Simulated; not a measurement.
The calculation used an electronic-structure code, DFT PBE, scalar-relativistic, plane waves, PAW. Settings: cutoff 420 eV, Γ-centred meshes spaced at most about 0.3 Å⁻¹, and about 0.25 Å⁻¹ or finer for metals (2π included), Gaussian smearing. No spin polarisation.

These are static total energies at zero pressure.

Two forms of SnGe2P2 were relaxed alike.

A.

```
CELL_PARAMETERS angstrom
4.26435 0.00000 0.00000
-2.13218 3.69304 0.00000
0.00000 0.00000 7.13985
ATOMIC_POSITIONS crystal
Sn 0.00000 0.00000 0.00000
Ge 0.33333 0.66667 0.63564
Ge 0.66667 0.33333 0.36436
P 0.33333 0.66667 0.24517
P 0.66667 0.33333 0.75483
```

B.

```
CELL_PARAMETERS angstrom
-2.12424 2.12424 6.11907
2.12424 -2.12424 6.11907
2.12424 2.12424 -6.11907
ATOMIC_POSITIONS crystal
Sn 0.00000 0.00000 0.00000
Ge 0.75000 0.25000 0.50000
Ge 0.25000 0.75000 0.50000
P 0.36637 0.36637 0.00000
P 0.63363 0.63363 0.00000
```

Question: Which would you expect to be lower, and how large is the difference?

Answer: A is lower, by 98 meV/atom. A has space group P-3m1 (No. 164), 22.5 Å³/atom and no gap on its mesh; B has the ThCr2Si2 type, space group I4/mmm (No. 139), 22.1 Å³/atom and no gap. Counting P atoms around Ge and Sn (those within 1.25 times the shortest such distance or 1.15 times the sum of covalent radii, 1.27 where that leaves under three; the shortest distance is added where it exceeds 1.18 times the sum of covalent radii), A has Sn 6 from 3.0 Å, Ge 4 and B has Sn 8 from 3.4 Å, Ge 4. Even the lower one lies +0.26 eV/atom against the reference forms of the elements (uncorrected), so neither is stable at this level. In A, Sn is surrounded by 6 P at 3.02 Å and 6 Ge at 3.58 Å; Ge is surrounded by 3 P at 2.60 Å, 1 P at 2.79 Å, 3 Ge at 3.13 Å and 3 Sn at 3.58 Å; P has 3 Ge at 2.60 Å, 1 Ge at 2.79 Å and 3 Sn at 3.02 Å. In B, Sn is surrounded by 8 P at 3.42 Å and 8 Ge at 3.72 Å; Ge is surrounded by 4 P at 2.56 Å, 4 Ge at 3.00 Å and 4 Sn at 3.72 Å; P is surrounded by 4 Ge at 2.56 Å, 1 P at 3.27 Å and 4 Sn at 3.42 Å. Both come from invented guesses. The lowest form computed isn't among them: it has space group I4/mmm (No. 139), 20.1 Å³/atom and lies 34 meV/atom below the best shown.

The zero gap of P-3m1, I4/mmm may come from the functional, which often closes small gaps. Cells relaxed within their symmetry can be saddle points. Some candidate types were left out of the draw beforehand, so a known form may be missing.
